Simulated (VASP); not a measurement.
# SnS₂: layer in an electric field

SnS₂, sheet, 6 atoms in the cell. PBEsol; PAW potentials S, Sn_d (PBE set).

Vacuum (Å): 10; k-point spacing in the plane (1/Å): 0.25; In-plane mesh in multiples of three: yes; Starting cell: layer relaxed first with the same functional; Layers: 2; Field step (eV/Å): 0.1.

## Input

INCAR.step1:
```
SYSTEM = SnS2
  PREC = Accurate
  ENCUT = 340
  EDIFF = 1E-7
  ISMEAR = 0
  SIGMA = 0.02
  LREAL = .FALSE.
  LASPH = .TRUE.
  ALGO = Normal
  NELM = 150
  LWAVE = .FALSE.
  LCHARG = .FALSE.
  GGA = PS
  KPAR = 4
  LDIPOL = .TRUE.
  IDIPOL = 3
  DIPOL = 0.5 0.5 0.5
  AMIN = 0.01
  EFIELD = -0.4
```

INCAR.step2, as INCAR.step1 but for:
```
- EFIELD = -0.4
+ EFIELD = -0.2
```

INCAR.step3 changes the same tag again: EFIELD = -0.1.

INCAR.step4, as INCAR.step3 but for:
```
- EFIELD = -0.1
```

INCAR.step5 to INCAR.step7 change the same tag again: EFIELD = 0.1, 0.2, 0.4.

KPOINTS:
```
Automatic mesh
0
Gamma
  9 9 1
  0 0 0
```

POSCAR:
```
SnS2
1.0
    3.6457273017      0.0000000000      0.0000000000
   -1.8228636508      3.1572924585      0.0000000000
    0.0000000000      0.0000000000     18.8828246199
S Sn
4 2
Direct
    0.0000000000      0.0000000000      0.2647908933
    0.3333333334      0.6666666666      0.4209552744
    0.3333333333      0.6666666667      0.5790447256
    0.6666666667      1.3333333333      0.7352091067
    0.6666666667      0.3333333333      0.3428730940
    1.0000000000      1.0000000000      0.6571269261
```

Commands (each step's output is kept before the next begins):
```
cat potpaw_PBE.64/S/POTCAR potpaw_PBE.64/Sn_d/POTCAR > POTCAR
cp INCAR.step1 INCAR
mpirun -np 4 vasp_std > vasp.out
rm WAVECAR CHG
cp INCAR.step2 INCAR
mpirun -np 4 vasp_std > vasp.out
rm WAVECAR CHG
cp INCAR.step3 INCAR
mpirun -np 4 vasp_std > vasp.out
rm WAVECAR CHG
cp INCAR.step4 INCAR
mpirun -np 4 vasp_std > vasp.out
rm WAVECAR CHG
cp INCAR.step5 INCAR
mpirun -np 4 vasp_std > vasp.out
rm WAVECAR CHG
cp INCAR.step6 INCAR
mpirun -np 4 vasp_std > vasp.out
rm WAVECAR CHG
cp INCAR.step7 INCAR
mpirun -np 4 vasp_std > vasp.out
```

## Result

- Polarisability along the normal (Å³ per cell): 9.00
- 4 pi alpha over area (Å): 9.82

Field series:

| EFIELD (eV/Å) | dipole along z (e Å, as printed) | gap on the mesh (eV) |
|---|---|---|
| -0.400 | -0.2518 | 1.092 |
| -0.200 | -0.1257 | 1.168 |
| -0.100 | -0.0621 | 1.191 |
| 0.000 | 0.0000 | 1.200 |
| 0.100 | 0.0628 | 1.191 |
| 0.200 | 0.1256 | 1.168 |
| 0.400 | 0.2517 | 1.092 |

Limits: In strong fields electrons can gather in the vacuum; the last points may hold such a state; the ions are held, so this is the electronic part of the response; the two layers are stacked at a typed spacing and shift, which needn't be a natural stacking, and only the single layer was relaxed.

VASP 6.6.1 took 259 s on 4 cores (Intel Xeon Platinum 8259CL @ 2.50GHz (Skylake/Cascade Lake)), a shared host.
